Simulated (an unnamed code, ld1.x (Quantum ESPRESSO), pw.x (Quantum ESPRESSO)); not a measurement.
# Nb: does the TM potential hold in the solid?

- Element: Nb
- Generator: ld1.x (Quantum ESPRESSO) 7.5
- Type: norm-conserving Troullier–Martins (Kleinman–Bylander form)
- Functional: PBE
- Relativity: scalar-relativistic
- Frozen core: [Kr]
- Valence charge: 5
- Reference configuration: 4d4 5s0 5p0 (charge +1)
- Partial waves: 5s (bound, empty): rc 2.45 bohr; 4d (bound): rc 2.35 bohr; 5p (bound, empty): rc 2.95 bohr
- Local potential: the p channel
- Core correction: none

Crystal test: fcc Nb in pw.x 7.5, no spin, 13³ k-points, Fermi–Dirac smearing 0.01 Ry, cutoffs 45/180 Ry. The reference is all-electron LAPW (unnamed code) with the same functional, mesh and smearing; V0 and B0 come from Birch–Murnaghan fits to the pressures at five volumes. Errors are pseudo minus all-electron; Δ is the rms difference of the E(V) curves that follow from these fits, minima aligned, over ±6 % about the mean V0. Mesh and smearing are coarse, so the numbers serve the comparison and aren't converged zero-temperature values; the lattice is a test structure that the element need not adopt.

All-electron: a0 = 4.221 Å (V0 = 18.81 Å³/atom), B0 = 163.2 GPa.

Problem. How far does the potential miss the all-electron equation of state?

Solution. mean pressure error (GPa): +9.04; a0 (Å): 4.283; a0 error (%): +1.46; B0 error (%): +11.9; Δ (meV/atom): 32.6. The largest radius (2.95 bohr) exceeds half the bond length (2.82 bohr), so the spheres overlap, which is one possible source of error among others. This is a poor potential for the solid. Note: ghost state, extra bound levels that the all-electron valence spectrum of the same l lacks: s at -9.4 eV. A true bound ghost makes a file unfit for plane-wave use. Atomic configuration tests: 4 of 7 tests not solved or not reliable.

```tsv
V (Å³/atom)	P all-electron (GPa)	P pseudo (GPa)
17.835	9.53	21.64
18.305	4.63	14.97
18.774	0.27	9.10
19.243	-3.60	3.92
19.713	-7.05	-0.63
```

Problem. At the middle volume, how do free energy and pressure move when the wave cutoff is lowered (ecutrho kept at four times it)?

Solution.

```csv
cutoff (Ry),shift of F (meV/atom),shift of P (GPa)
20,+1679.1,-45.64
27,+152.0,-7.58
36,+12.9,-0.37
```

The run at the middle volume (84 k-points, 8 iterations) took about 3.6 s on one core of a shared host (Neoverse-V2, 96 threads, 742 GiB, load 12).
